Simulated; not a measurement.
Level of theory: DFT PBE, scalar-relativistic, plane waves, PAW, and for the lanthanide a 4f-in-core norm-conserving potential. All cells share a 660 eV cutoff and Γ-centred k meshes spaced at most about 0.3 Å⁻¹ (about 0.25 or finer for metals, 2π included). No spin polarisation.

Temperature and zero-point effects are left out.

Compare these two cells of PrYSe3, each relaxed at this level.

A.

```yaml
crystal:
  lattice:
    - [4.17167, 0.00000, 0.00000]
    - [0.37474, 5.89347, 0.00000]
    - [0.39248, 1.67322, 6.09242]
  atoms:
    - { symbol: Pr, position: [0.50000, 0.50000, 0.50000] }
    - { symbol: Y, position: [0.50000, 0.00000, 0.00000] }
    - { symbol: Se, position: [0.02367, 0.14809, 0.68458] }
    - { symbol: Se, position: [0.97633, 0.85191, 0.31542] }
    - { symbol: Se, position: [0.50000, 0.50000, 0.00000] }
```

B.

```yaml
crystal:
  lattice:
    - [3.83343, 2.21323, 6.32749]
    - [-3.83343, 2.21323, 6.32749]
    - [0.00000, -4.42647, 6.32749]
  atoms:
    - { symbol: Pr, position: [0.00000, 0.00000, 0.00000] }
    - { symbol: Pr, position: [0.50000, 0.50000, 0.50000] }
    - { symbol: Y, position: [0.25000, 0.25000, 0.25000] }
    - { symbol: Y, position: [0.75000, 0.75000, 0.75000] }
    - { symbol: Se, position: [0.89482, 0.60518, 0.25000] }
    - { symbol: Se, position: [0.25000, 0.89482, 0.60518] }
    - { symbol: Se, position: [0.60518, 0.25000, 0.89482] }
    - { symbol: Se, position: [0.10518, 0.39482, 0.75000] }
    - { symbol: Se, position: [0.75000, 0.10518, 0.39482] }
    - { symbol: Se, position: [0.39482, 0.75000, 0.10518] }
```

**Question.** Which would you expect to be lower, and how large is the difference?

**Answer.** A is lower, by 27 meV/atom. A has space group P-1 (No. 2), 30.0 Å³/atom and no gap on its mesh; B has space group R-3c (No. 167), 32.2 Å³/atom and a gap of 1.30 eV. Counting Se atoms around Pr and Y (those within 1.25 times the shortest such distance or 1.15 times the sum of covalent radii, 1.27 where that leaves under three), A has Pr 6, Y 6 and B has Pr 6, Y 3. The denser one is the lower, and pressure would at first widen the difference. Both come from invented guesses. The lowest form computed isn't among them: it has space group Pm (No. 6), 36.2 Å³/atom and lies 158 meV/atom below the best shown.

The k mesh leaves some 4 meV/atom of noise in the energy of each metallic cell. Kohn–Sham gaps at this level usually fall short of measured ones. Cells relaxed within their symmetry can be saddle points. Some candidate types were left out of the draw beforehand, so a known form may be missing.

The lanthanide is trivalent by construction, without f bands, f moments or other valences.
